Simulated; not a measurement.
MoP:

```xyz
2
Lattice="0.0000 2.6527 2.6527 2.6527 0.0000 2.6527 2.6527 2.6527 0.0000" Properties=species:S:1:pos:R:3 pbc="T T T"
Mo    2.6527    2.6527    2.6527
P     0.0000    0.0000    0.0000
```

The cell was built by a generator and needn't be a form met in nature.

```yaml
Program: an electronic-structure code
Task: relaxation of cell and atoms
Functional: BLYP
Potentials_or_basis: built-in PAW
Cutoff: "420 eV (not typed: the program's choice for these potentials)"
k_mesh: 9 × 9 × 9
Occupations: fermi-dirac, width 0.05 eV
Spin: no spin polarisation
```

At the start: volume 18.67 Å³/atom.

How do energy, volume and symmetry change on relaxing?

It ends after 4 steps and the volume is 16.05 Å³/atom (-14.0 %); space group Fm-3m (No. 225, to 0.05 Å).

Step by step:
| step | energy change (eV) | largest force (eV/Å) | volume (Å³) |
| --- | --- | --- | --- |
| 1 | 0.0000 | 0.0000 | 37.33 |
| 2 | -0.3205 | 0.0000 | 32.13 |
| 3 | -0.3206 | 0.0000 | 32.10 |
| 4 | -0.3200 | 0.0000 | 32.10 |

Final structure:
```xyz
2
Lattice="0.0000 2.5224 2.5224 2.5224 0.0000 2.5224 2.5224 2.5224 0.0000" Properties=species:S:1:pos:R:3 pbc="T T T"
Mo    2.5224    2.5224    2.5224
P     0.0000    0.0000    0.0000
```

Caveat: the plane-wave basis is chosen anew once the cell has moved, so the energies of steps on either side of that aren't comparable; the PAW data sets come from PBE, with cores solved anew for the run's functional, which leaves a small shift of forces and pressure.

Timing: the BLYP cell relaxation behind this (2 atoms in its input) took 2.7 s of wall time on 2 threads of Arm Neoverse V2, with a peak memory of 0.31 GiB. The command was `dft run input.yaml --threads 2 --pin off --max-ram 5632MiB --backend cpu --events-out ev --progress --plain --runs-dir out`. The host was shared, so the time is rough. The program was a development build.
